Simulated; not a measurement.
**LaSb: relaxation of cell and atoms**

Level of theory: DFT, PBE, PAW with the program's default frozen-core files, scalar-relativistic.

Command: `dft run input.yaml --threads 1 --pin off --max-ram 3072MiB --backend cpu --events-out ev --progress --plain --runs-dir out` The run took about 360 s on 1 thread of a shared machine.

```yaml
crystal:
  lattice:
    - [4.5558582445, 0.0, 0.0]
    - [-2.2779291223, 3.9454889758, 0.0]
    - [0.0, 0.0, 7.4260489385]
  atoms:
    - { symbol: La, position: [0.3333333333, 0.6666666667, 0.0] }
    - { symbol: La, position: [0.6666666667, 0.3333333333, 0.5] }
    - { symbol: Sb, position: [0.3333333333, 0.6666666667, 0.376] }
    - { symbol: Sb, position: [0.6666666667, 0.3333333333, 0.876] }
kpoints:
  mp_grid: { grid: [10, 10, 6] }
scf:
  occupations: { method: fermi_dirac, width: 0.03 }
hamiltonian:
  xc: pbe
  pseudopotentials: { kind: paw }
output:
  forces: true
  stress: true
relax:
  f_tol: 0.005
  max_steps: 80
  cell: {}
```

No spin–orbit coupling, which matters for the heavy atoms here.

The cell is built from the wurtzite type as a first guess.

The cutoff is 420 eV; energies and pressures of the walk include the program's estimate of the Pulay term.

Each frame lists the cell vectors (Å), then Cartesian positions (Å) and forces (eV/Å). Free energies count from the first step, -25469.0403 eV.

The walk took 14 evaluations in all; steps that aren't listed are left out.

Step 1: E = 0.0 meV, P = 23.62 GPa

```
cell 4.5559 0.0000 0.0000 -2.2779 3.9455 0.0000 0.0000 0.0000 7.4260
La    0.0000    2.6303    0.0000     0.000   0.000  -0.130
La    2.2779    1.3152    3.7130     0.000   0.000  -0.130
Sb    0.0000    2.6303    2.7922     0.000   0.000   0.130
Sb    2.2779    1.3152    6.5052     0.000   0.000   0.130
```

Step 2: E = -2083.6 meV, P = 11.26 GPa

```
cell 4.7786 0.0000 0.0000 -2.3893 4.1384 0.0000 0.0000 0.0000 7.7456
La    0.0000    2.7589   -0.0084     0.000   0.000  -0.100
La    2.3893    1.3795    3.8644     0.000   0.000  -0.100
Sb    0.0000    2.7589    2.9208     0.000   0.000   0.100
Sb    2.3893    1.3795    6.7936     0.000   0.000   0.100
```

Step 3: E = -2986.6 meV, P = 4.26 GPa

```
cell 5.0005 0.0000 0.0000 -2.5002 4.3305 0.0000 0.0000 0.0000 7.9176
La    0.0000    2.8870   -0.0356     0.000   0.000  -0.105
La    2.5002    1.4435    3.9232     0.000   0.000  -0.105
Sb    0.0000    2.8870    3.0126     0.000   0.000   0.105
Sb    2.5002    1.4435    6.9714     0.000   0.000   0.105
```

Step 4: E = -3293.0 meV, P = 0.38 GPa

```
cell 5.2219 0.0000 0.0000 -2.6109 4.5223 0.0000 0.0000 0.0000 7.7888
La    0.0000    3.0148   -0.1029     0.000   0.000  -0.145
La    2.6109    1.5074    3.7915     0.000   0.000  -0.145
Sb    0.0000    3.0148    3.0315     0.000   0.000   0.145
Sb    2.6109    1.5074    6.9259     0.000   0.000   0.145
```

Step 5: E = -3481.4 meV, P = -1.14 GPa

```
cell 5.3607 0.0000 0.0000 -2.6803 4.6425 0.0000 0.0000 0.0000 7.4175
La    0.0000    3.0950   -0.1881     0.000   0.000  -0.248
La    2.6803    1.5475    3.5206     0.000   0.000  -0.248
Sb    0.0000    3.0950    2.9771     0.000   0.000   0.248
Sb    2.6803    1.5475    6.6859     0.000   0.000   0.248
```

Step 6: E = -3715.4 meV, P = -2.33 GPa

```
cell 5.4679 0.0000 0.0000 -2.7340 4.7354 0.0000 0.0000 0.0000 7.0544
La    0.0000    3.1569   -0.2692     0.000   0.000  -0.317
La    2.7340    1.5785    3.2580     0.000   0.000  -0.317
Sb    0.0000    3.1569    2.9217     0.000   0.000   0.317
Sb    2.7340    1.5785    6.4489     0.000   0.000   0.317
```

Step 7:

```
cell 5.4988 0.0000 0.0000 -2.7494 4.7621 0.0000 0.0000 0.0000 6.6831
La    0.0000    3.1747   -0.3421
La    2.7494    1.5874    2.9995
Sb    0.0000    3.1747    2.8549
Sb    2.7494    1.5874    6.1965
```

Step 8: E = -4016.4 meV, P = 1.31 GPa

```
cell 5.4819 0.0000 0.0000 -2.7409 4.7474 0.0000 0.0000 0.0000 6.3171
La    0.0000    3.1650   -0.4164     0.000   0.000   0.220
La    2.7409    1.5825    2.7422     0.000   0.000   0.220
Sb    0.0000    3.1650    2.7916     0.000   0.000  -0.220
Sb    2.7409    1.5825    5.9502     0.000   0.000  -0.220
```

Step 9: E = -4080.9 meV, P = 0.16 GPa

```
cell 5.4543 0.0000 0.0000 -2.7272 4.7236 0.0000 0.0000 0.0000 6.5144
La    0.0000    3.1491   -0.4048     0.000   0.000   0.004
La    2.7272    1.5745    2.8524     0.000   0.000   0.004
Sb    0.0000    3.1491    2.8542     0.000   0.000  -0.004
Sb    2.7272    1.5745    6.1113     0.000   0.000  -0.004
```

Step 10: E = -4081.8 meV, P = 0.01 GPa

```
cell 5.4663 0.0000 0.0000 -2.7331 4.7339 0.0000 0.0000 0.0000 6.5015
La    0.0000    3.1560   -0.4031     0.000   0.000   0.000
La    2.7331    1.5780    2.8477     0.000   0.000   0.000
Sb    0.0000    3.1560    2.8476     0.000   0.000   0.000
Sb    2.7331    1.5780    6.0983     0.000   0.000   0.000
```

Step 11: E = -4209.8 meV, P = 1.24 GPa (the cell of the step before, solved again on a basis chosen afresh, hence the jump)

Step 12: E = -4238.6 meV, P = 0.34 GPa

```
cell 5.5347 0.0000 0.0000 -2.7674 4.7932 0.0000 0.0000 0.0000 6.4881
La    0.0000    3.1955   -0.4022     0.000   0.000  -0.001
La    2.7674    1.5977    2.8419     0.000   0.000  -0.001
Sb    0.0000    3.1955    2.8417     0.000   0.000   0.001
Sb    2.7674    1.5977    6.0858     0.000   0.000   0.001
```

(1) Give the energy and forces of step 7.

(2) How does the relaxation end?

## Answers

(1) E = -3992.6 meV, P = -1.68 GPa
```
La    0.0000    3.1747   -0.3421     0.000   0.000  -0.278
La    2.7494    1.5874    2.9995     0.000   0.000  -0.278
Sb    0.0000    3.1747    2.8549     0.000   0.000   0.278
Sb    2.7494    1.5874    6.1965     0.000   0.000   0.278
```

(2) It converges, with a = 5.562 Å, b = 5.562 Å, c = 6.486 Å, α = 90.00°, β = 90.00°, γ = 120.00° (conventional cell, space group P6_3/mmc). The last solve (on a basis chosen afresh for the final cell, so its energy is not quite comparable) gives E = -4241.3 meV, P = -0.02 GPa:
```
cell 5.5623 0.0000 0.0000 -2.7812 4.8171 0.0000 0.0000 0.0000 6.4865
La    0.0000    3.2114   -0.4022     0.000   0.000   0.000
La    2.7812    1.6057    2.8410     0.000   0.000   0.000
Sb    0.0000    3.2114    2.8411     0.000   0.000   0.000
Sb    2.7812    1.6057    6.0843     0.000   0.000   0.000
```
